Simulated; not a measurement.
The cell is a free-standing Janus 2H monolayer of GeFBr; cell and atoms were relaxed with r2SCAN. The sheet's in-plane cell has a = 3.639 Å, b = 3.639 Å (γ = 120.0°), and its outermost atoms lie 2.93 Å apart along the normal. Around Ge lie 3 F at 2.35 Å and 3 Br at 2.81 Å; around F lie 3 Ge at 2.35 Å and 1 Br at 2.93 Å; around Br lie 3 Ge at 2.81 Å and 1 F at 2.93 Å.

```xyz
3
Lattice="3.6392 0.0000 0.0000 -1.8196 3.1516 0.0000 0.0000 0.0000 28.9841" Properties=species:S:1:pos:R:3 pbc="T T F"
Ge    0.0000    2.1011    9.2727
F     1.8196    1.0505   10.3274
Br    1.8196    1.0505    7.3999
```
Two periodic directions, a and b.

3 runs of a plane-wave code on this cell differ in the functional (and in the settings that go with it). Levels are in eV from each run's valence top; v1 is the last filled band, c1 the first empty one.

Run A, mean stress +0.1 N/m (compression positive):
```tsv
point	v2	v1	c1	c2
Γ	0.00	0.00	5.32	7.14
M	-0.92	-0.45	4.57	6.41
K	-1.21	-0.17	4.88	6.95
```

Run B, mean stress +0.7 N/m (compression positive):
```tsv
point	v2	v1	c1	c2
Γ	0.00	0.00	3.55	5.23
M	-0.82	-0.41	2.92	4.59
K	-0.95	-0.16	3.22	5.05
```

Run C, mean stress -0.1 N/m (compression positive):
```tsv
point	v2	v1	c1	c2
Γ	0.00	0.00	4.68	6.30
M	-0.88	-0.38	3.86	5.66
K	-1.10	-0.09	4.15	6.18
```

Q: Match the runs to PBE, r2SCANh, PBE0.

A: A is PBE0, B is PBE, C is r2SCANh. In order of the gap: PBE 2.92, r2SCANh 3.86, PBE0 4.57 eV.

Note: simulated data, non-magnetic, for a generated structure that need not be the stable one.

The runs are scalar-relativistic, without spin-orbit coupling.

The stress of a hybrid is loosely converged in these runs.

The meshes of the hybrids are coarse, so their gaps aren't converged to the digits shown.

For some runs the program warns that the potential is rough where the density is thin, which bears on empty states near the vacuum.

Wall-clock times with 3 atoms in the input: PBE band structure, 2.4 s; r2SCAN relaxation, 14 s; PBE relaxation, 21 s; PBE0 single point, 63 s; r2SCANh single point, 95 s. They ran on 4 threads of AMD EPYC 9R45 (Zen 5). Launch command: `dft run input.yaml --threads 4 --pin off --max-ram 5529MiB --backend cpu --events-out ev --progress --plain --runs-dir out`. The times give a sense of scale, and aren't a controlled comparison. The hosts were shared with other jobs. The program was a development build.
